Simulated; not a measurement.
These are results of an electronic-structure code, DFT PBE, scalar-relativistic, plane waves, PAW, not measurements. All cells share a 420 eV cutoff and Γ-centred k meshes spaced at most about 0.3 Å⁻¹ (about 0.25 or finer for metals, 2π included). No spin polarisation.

All energies are static (0 K, no zero-point motion).

Two forms of HfIn2Se5 were relaxed alike.

A.

Space group Cmcm (No. 63). a = 4.735 Å, b = 14.433 Å, c = 14.219 Å, α = 90.00°, β = 90.00°, γ = 90.00°
```json
{"atom": "Hf", "site": "4c", "symmetry": "m2m", "x": "0.0000", "y": "0.1673", "z": "0.2500"}
{"atom": "In", "site": "8f", "symmetry": "m..", "x": "0.5000", "y": "0.3547", "z": "0.0185"}
{"atom": "Se", "site": "8f", "symmetry": "m..", "x": "0.0000", "y": "0.3091", "z": "0.0970"}
{"atom": "Se", "site": "8f", "symmetry": "m..", "x": "0.0000", "y": "0.0371", "z": "0.1264"}
{"atom": "Se", "site": "4c", "symmetry": "m2m", "x": "0.5000", "y": "0.2391", "z": "0.2500"}
```

B.

Space group P3m1 (No. 156). a = 3.967 Å, b = 3.967 Å, c = 17.759 Å, α = 90.00°, β = 90.00°, γ = 120.00°
```
atom  site  symmetry       x       y       z
  Hf    1a       3m.  0.0000  0.0000  0.0002
  In    1c       3m.  0.6667  0.3333  0.6209
  In    1b       3m.  0.3333  0.6667  0.3811
  Se    1a       3m.  0.0000  0.0000  0.6948
  Se    1c       3m.  0.6667  0.3333  0.4776
  Se    1a       3m.  0.0000  0.0000  0.3031
  Se    1b       3m.  0.3333  0.6667  0.0834
  Se    1c       3m.  0.6667  0.3333  0.9159
```

Question: Which would you expect to be lower, and how large is the difference?

Answer: B is lower, by 120 meV/atom. A has space group Cmcm (No. 63), 30.4 Å³/atom and no gap on its mesh; B has space group P3m1 (No. 156), 30.3 Å³/atom and a gap of 0.75 eV. Counting Se atoms around Hf and In (those within 1.25 times the shortest such distance or 1.15 times the sum of covalent radii; a plus sign parts nearer from farther groups; a slash parts the counts of unlike sites), A has Hf 4+2, In 5 and B has Hf 6, In 4/6. In A, around Hf lie 4 Se at 2.57–2.58 Å and 2 Se at 2.99 Å; In has 3 Se at 2.59–2.70 Å, 1 Se at 2.88 Å and 1 Se at 3.05 Å; around Se on a site of symmetry m lie 2 In at 2.70 Å, 1 In at 2.88 Å, 1 Hf at 2.99 Å and 2 Se at 3.37 Å; 2 more sites not described. In B, around Hf lie 6 Se at 2.73–2.74 Å; around In on its first site lie 4 Se at 2.54–2.64 Å; Se on its first site has 3 In at 2.64 Å; 5 more sites not described. Both come from invented guesses.

No dispersion correction is applied, so the spacing and binding between layers, chains or molecules are poorly described (P3m1), and this can change margins and order among such cells. These runs have no spin–orbit coupling, which can matter for Hf. Kohn–Sham gaps at this level usually fall short of measured ones. The zero gap of Cmcm may come from the functional, which often closes small gaps. Cells relaxed within their symmetry can be saddle points.
